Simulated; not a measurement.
Input and command of a plane-wave DFT calculation:

```yaml
crystal:
  lattice:
    - [1.5773660175, 0.9106926948, 5.0242028705]
    - [-1.5773660175, 0.9106926948, 5.0242028705]
    - [0.0, -1.8213853896, 5.0242028705]
  atoms:
    - { symbol: Ge, position: [0.0, 0.0, 0.0] }
    - { symbol: S, position: [0.5, 0.5, 0.5] }
basis:
  ecutwfc: 420
kpoints:
  mp_grid: { grid: [6, 6, 6] }
hamiltonian:
  xc: pbe
scf:
  occupations: { method: gaussian, width: 0.1 }
  lower_state_search: "off"
output:
  forces: true
  stress: true
  eigenvalues: true
relax:
  adjacent_minimum: "off"
  f_tol: 0.04
  max_steps: 70
  cell: { stress_tol: 0.4 }
```

```bash
dft run input.yaml --threads 1 --pin off --max-ram 2560MiB --backend cpu --events-out ev --progress --plain --runs-dir out
```

Processor: AMD EPYC 9R45 96-Core Processor (Zen 5), 1 thread, on a host shared with other jobs.

**Question.** How long does it run, and how much memory does it take?

**Answer.** About 9.7 s on 1 thread of AMD EPYC 9R45 96-Core Processor (Zen 5), with other jobs on the host, peak memory 0.38 GiB. It solves 14 bands at 32 k points (the mesh reduced by the symmetry that the task leaves, which can be less than the crystal's) with about 749 plane waves (on the last cell), in 92 SCF iterations over 15 ionic steps.
